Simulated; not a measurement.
All numbers below come from DFT PBE, scalar-relativistic, plane waves, PAW. All cells share a 420 eV cutoff and Γ-centred k meshes spaced at most about 0.3 Å⁻¹ (about 0.25 or finer for metals, 2π included). Collinear spin in cells that started with moments and kept them past the coarse steps, no spin elsewhere.

These are static total energies at zero pressure. All come from trial cells, and lower structures may exist.

Question: Order these relaxed structures of Li2Ca3Ru by energy, lowest first, with the energy over the lowest of them.
A.

```cif
data_structure
_symmetry_space_group_name_H-M 'P6/mmm'
_symmetry_Int_Tables_number 191
_cell_length_a 6.6316
_cell_length_b 6.6316
_cell_length_c 4.8892
_cell_angle_alpha 90.000
_cell_angle_beta 90.000
_cell_angle_gamma 120.000
_cell_volume 186.21
loop_
_atom_site_label
_atom_site_type_symbol
_atom_site_symmetry_multiplicity
_atom_site_Wyckoff_symbol
_atom_site_fract_x
_atom_site_fract_y
_atom_site_fract_z
_atom_site_occupancy
Li1 Li 2 c 0.33333 0.66667 0.00000 1
Ca1 Ca 3 g 0.50000 0.00000 0.50000 1
Ru1 Ru 1 a 0.00000 0.00000 0.00000 1
```

B.

```cif
data_structure
_symmetry_space_group_name_H-M 'Cmmm'
_symmetry_Int_Tables_number 65
_cell_length_a 5.5611
_cell_length_b 19.4481
_cell_length_c 3.4257
_cell_angle_alpha 90.000
_cell_angle_beta 90.000
_cell_angle_gamma 90.000
_cell_volume 370.50
loop_
_atom_site_label
_atom_site_type_symbol
_atom_site_symmetry_multiplicity
_atom_site_Wyckoff_symbol
_atom_site_fract_x
_atom_site_fract_y
_atom_site_fract_z
_atom_site_occupancy
Li1 Li 4 j 0.00000 0.28781 0.50000 1
Ca1 Ca 2 b 0.50000 0.00000 0.00000 1
Ca2 Ca 4 j 0.00000 0.11182 0.50000 1
Ru1 Ru 2 a 0.00000 0.00000 0.00000 1
```

C.

```cif
data_structure
_symmetry_space_group_name_H-M 'P-62m'
_symmetry_Int_Tables_number 189
_cell_length_a 6.5298
_cell_length_b 6.5298
_cell_length_c 4.4012
_cell_angle_alpha 90.000
_cell_angle_beta 90.000
_cell_angle_gamma 120.000
_cell_volume 162.52
loop_
_atom_site_label
_atom_site_type_symbol
_atom_site_symmetry_multiplicity
_atom_site_Wyckoff_symbol
_atom_site_fract_x
_atom_site_fract_y
_atom_site_fract_z
_atom_site_occupancy
Li1 Li 2 c 0.33333 0.66667 0.00000 1
Ca1 Ca 3 g 0.70614 0.00000 0.50000 1
Ru1 Ru 1 a 0.00000 0.00000 0.00000 1
```

D.

```cif
data_structure
_symmetry_space_group_name_H-M 'P6/mmm'
_symmetry_Int_Tables_number 191
_cell_length_a 6.4731
_cell_length_b 6.4731
_cell_length_c 5.9435
_cell_angle_alpha 90.000
_cell_angle_beta 90.000
_cell_angle_gamma 120.000
_cell_volume 215.67
loop_
_atom_site_label
_atom_site_type_symbol
_atom_site_symmetry_multiplicity
_atom_site_Wyckoff_symbol
_atom_site_fract_x
_atom_site_fract_y
_atom_site_fract_z
_atom_site_occupancy
Li1 Li 2 c 0.33333 0.66667 0.00000 1
Ca1 Ca 3 g 0.50000 0.00000 0.50000 1
Ru1 Ru 1 b 0.00000 0.00000 0.50000 1
```

Answer: B (0 meV/atom), C (47 meV/atom), D (608 meV/atom), A (744 meV/atom). Forms: B Cmmm, no spin; C P-62m, moments up to 0.0 μB; D P6/mmm, moments up to 1.4 μB; A P6/mmm, moments up to 2.1 μB. Counting all near atoms (those within 1.25 times the shortest distance at each site; a plus sign parts nearer from farther groups; a slash parts the counts of unlike sites): B has Li 7, Ca 2+2/2+5, Ru 6+2; C has Li 6+6, Ca 8, Ru 6; D has Li 9, Ca 10, Ru 6; A has Li 6+6, Ca 8, Ru 18. Even the lowest lies +0.24 eV/atom against the elements.

The magnetic state reached may not be the lowest. Cells relaxed within their symmetry can be saddle points. Some candidate types were left out of the draw beforehand, so a known form may be missing.

Timing: 4 of the runs behind this (PBE cell relaxation; inputs of 6 atoms) needed 1.8 to 6 min of wall time each, on one thread of Intel Xeon Platinum 8259CL (Skylake/Cascade Lake). Launch command: `dft run input.yaml --threads 1 --pin off --max-ram 2560MiB --backend cpu --events-out ev --progress --plain --runs-dir out`. The hosts were shared with other jobs. The program was a development build.
